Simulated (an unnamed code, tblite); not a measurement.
## A script for CdSiN$_{2}$ (GFN2-xTB)

These are simulated results from tblite 0.8.0, not measurements. The cell was built from a prototype and was relaxed with r2SCAN in plane waves (unnamed code). It may be hypothetical. All runs are without spin polarisation.

It is trigonal, P3m1 (No. 156); a = 3.117 Å, c = 5.745 Å in the conventional setting, 12.09 Å³ an atom. Cd has 4 N at 2.15–2.29 Å; Si has 4 N at 1.62–1.91 Å; N has 3 Si at 1.91 Å and 1 Cd at 2.29 Å; N has 1 Si at 1.62 Å and 3 Cd at 2.15 Å.

tblite solves periodic systems at the zone centre alone, so the script builds a cluster of 4×4×2 conventional cells (128 atoms), which folds in a coarse mesh of k points.

run.py reads:

```python
import json
from ase import Atoms
from ase.build import make_supercell
from ase.units import Bohr, GPa, Hartree
from tblite.interface import Calculator

atoms = Atoms(['Cd', 'Si', 'N', 'N'],
              cell=[[3.11732306, 0.0, 0.0], [-1.55866153, 2.69968096, 0.0], [0.0, 0.0, 5.74458844]],
              scaled_positions=[[0.333333333, 0.666666667, 0.010731011], [0.666666667, 0.333333333, 0.523603472], [0.333333333, 0.666666667, 0.409927769], [0.666666667, 0.333333333, 0.805737747]],
              pbc=True)
cluster = make_supercell(atoms, [[4, 0, 0], [0, 4, 0], [0, 0, 2]])
calc = Calculator('GFN2-xTB', cluster.numbers, cluster.positions / Bohr, lattice=cluster.cell[:] / Bohr, periodic=cluster.pbc)
calc.set('temperature', 0.02 / Hartree)
calc.set('max-iter', 150)
res = calc.singlepoint()
levels = res.get('orbital-energies') * Hartree
nv = round(res.get('orbital-occupations').sum() / 2)
cells = len(cluster) // len(atoms)
out = {'energy_per_cell': res.get('energy') * Hartree / cells, 'homo': levels[nv - 1], 'lumo': levels[nv],
       'stress': (-res.get('virial') * Hartree / cluster.get_volume() / GPa).tolist(), 'charges': res.get('charges')[:len(atoms)].tolist(), 'electrons': 2 * nv / cells}
json.dump(out, open('results.json', 'w'))
for key, value in out.items():
    print(key, value)
```

Command: `python run.py`.

Output:

```
------------------------------------------------------------
  cycle        total energy    energy error   density error
------------------------------------------------------------
      1     -231.9941598457  -2.3390736E+02   7.9226361E-01
      2     -255.4699279141  -2.3475768E+01   5.7303145E-01
      3     -261.8398042650  -6.3698764E+00   4.2884792E-01
      4     -263.5811753115  -1.7413710E+00   2.1333315E-01
      5     -263.5161684280   6.5006884E-02   1.9862315E-01
      6     -263.7691855667  -2.5301714E-01   1.6346202E-01
      7     -263.5620450175   2.0714055E-01   1.6220831E-01
      8     -262.5480099008   1.0140351E+00   1.7261601E-01
      9     -263.4360029669  -8.8799307E-01   6.7146780E-02
     10     -263.5493658524  -1.1336289E-01   1.9896662E-02
     11     -263.5575890742  -8.2232218E-03   1.1640881E-02
     12     -263.5591440546  -1.5549804E-03   3.3651231E-03
     13     -263.5593537441  -2.0968952E-04   9.7425737E-04
     14     -263.5594064783  -5.2734159E-05   6.8160089E-04
     15     -263.5594272774  -2.0799135E-05   4.2144054E-04
     16     -263.5594273492  -7.1804550E-08   4.2034353E-04
     17     -263.5594321985  -4.8492528E-06   3.1769049E-04
     18     -263.5594386753  -6.4767988E-06   6.5182403E-05
     19     -263.5594388417  -1.6645015E-07   2.9006760E-05
     20     -263.5594388710  -2.9317107E-08   1.7991921E-05
------------------------------------------------------------

energy_per_cell -224.1193009839058
homo -11.13326491028163
lumo -10.534858288570598
stress [[-17.22409599140607, -0.0006479592201039295, 5.6973942244810775e-06], [-0.0006479592201046053, -17.22484409856093, -3.2922470201635315e-06], [5.697394224116686e-06, -3.2922470197584003e-06, -1.0205724989120155]]
charges [0.3767649854079621, 0.5698317086610433, -0.43409203470207025, -0.5125048081404715]
electrons 16.0
```

The cycle table is in hartree for the whole cluster, and the lines after it are in eV (the energy for one cell). The printed stress is in GPa and positive in compression, and the pressure is its mean diagonal.

GFN2-xTB gives a gap of 0.60 eV. On the same cell, plane-wave PBE (unnamed code, 12×12×4 k points and the special points) gives no gap (an overlap of 0.01 eV at the points read) and r2SCAN no gap at the points read; on shared hosts these took about 11 and 20 core-seconds on the 4-atom cell. It shows a gap where PBE has none, though the cluster may miss the k points where PBE's bands overlap. xTB was fitted to molecules, so gaps, charges and pressures of solids can be far off, and the gap also depends on the size of the cluster.

The same script was run on cells scaled at fixed shape and fractional coordinates:

| volume (Å³/atom) | energy (meV/atom) | pressure (GPa, positive in compression) | gap (eV) |
| --- | --- | --- | --- |
| 10.64 | -42.4 | 4.29 | 1.27 |
| 11.36 | -39.3 | -5.24 | 0.90 |
| 12.09 | 0.0 | -11.82 | 0.60 |
| 12.81 | 64.3 | -16.41 | 0.35 |
| 13.54 | 146.1 | -19.63 | 0.16 |

A Birch-Murnaghan fit puts the minimum at 10.94 Å³/atom, 9.5 % below the given cell, with a bulk modulus of 147 GPa at fixed shape.

xTB was fitted mostly to molecules, and a small cluster samples few k points, so gaps, pressures and kinks along a curve can be far from a solid's.

Spin-orbit coupling is left out.
